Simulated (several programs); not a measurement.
# What each method gives for AlBAs2 (ordering on zincblende)

AlBAs2, ordered on the zincblende lattice (R3m) with 4 atoms a cell, relaxed with r2SCAN in the unnamed code, was computed with several methods. The symmetry is R3m (No. 160, trigonal); conventional cell a = 3.694 Å, c = 18.573 Å, 18.29 Å³ an atom. B has 4 As at 2.07–2.23 Å; Al has 4 As at 2.35–2.46 Å; As has 3 B at 2.23 Å and 1 Al at 2.46 Å; As has 1 B at 2.07 Å and 3 Al at 2.35 Å. Spin-unpolarised throughout. Whether this structure exists isn't addressed.

```
CELL_PARAMETERS angstrom
1.84717 1.06647 6.19099
-1.84717 1.06647 6.19099
0.00000 -2.13293 6.19099
ATOMIC_POSITIONS crystal
B 0.99786 0.99786 0.99786
Al 0.49929 0.49929 0.49929
As 0.36669 0.36669 0.36669
As 0.88615 0.88615 0.88615
```

Gaps and times are for a single point on this cell; volume and bulk modulus come from each method's own relaxation or energy curve at fixed shape, which is too stiff where a cell has free coordinates or axes. Times are rough, from shared hosts (Arm Neoverse V1), and each method has its own mesh and cell size. A dagger marks a closed or tiny gap in a crystal that DFT finds insulating: a failure of the method or a wrong SCF state. A double dagger marks a value from a curve with shape and coordinates held. PM7 (MOPAC), GFN1-xTB (tblite), GFN2-xTB (tblite) treat a cluster of cells at its zone centre, which samples few k points: where these miss a band edge, the gap comes out too large for that reason alone. Gaps from k meshes are read at a limited set of points (mesh, symmetry points, PBE's band edges), so each method's own least gap may be somewhat smaller. xTB and the PM methods were fitted mostly to molecules, and can miss a solid's gap by electronvolts. Minimal bases can be far off for gaps. Times of the plane-wave ladder aren't listed, since it ran on unlike processors and cards. GLLB-SC's gap includes the derivative discontinuity. G0W0 is at finite bands, cutoff and mesh. d marks a direct gap, i an indirect one (no mark: not told apart), a dash a value that wasn't computed or didn't pass its checks.

```
                               method              kind  gap (eV)  own volume (Å³/atom)  bulk modulus (GPa)  atoms computed  processor time
 light PBE (260 eV and a coarse mesh)  light plane-wave    0.56 i                     –                   –               4           2.1 s
                    GFN1-xTB (tblite)     tight binding     0.00†                     –                   –         cluster               –
                                  PBE         semilocal    0.56 i                 18.65                 88‡               4               –
                    GFN2-xTB (tblite)     tight binding      1.41                19.58‡                 74‡         cluster               –
               PBE/single zeta (GPAW)       small basis    0.77 d                     –                   –               4               –
                       PBE/SZV (CP2K)       small basis    1.51 d                19.49‡                 86‡               4               –
                               r2SCAN         semilocal    0.83 i                 18.29                 97‡               4               –
                      PBE/DZVP (CP2K)       small basis    0.58 i                18.82‡                 87‡               4               –
                       GLLB-SC (GPAW)   model potential      0.96                     –                   –               4               –
                          PM7 (MOPAC)    semi-empirical      5.39                     –                   –         cluster               –
G0W0@r2SCAN (140 eV screening cutoff)         many-body      1.41                     –                   –               4               –
   G0W0@PBE (210 eV screening cutoff)         many-body      1.39                     –                   –               4               –
```

Against r2SCAN (0.83 eV) and with closed or daggered gaps left aside, the nearest gap at the points sampled is that of PBE/single zeta (GPAW) (-0.06 eV) and the farthest that of PM7 (MOPAC) (+4.56 eV). r2SCAN is only a yardstick of convenience: semilocal gaps usually lie below measured ones, which GLLB-SC and hybrids aim to mend.

Volumes against r2SCAN's: PBE +1.9 %.

Spin-orbit coupling is left out.
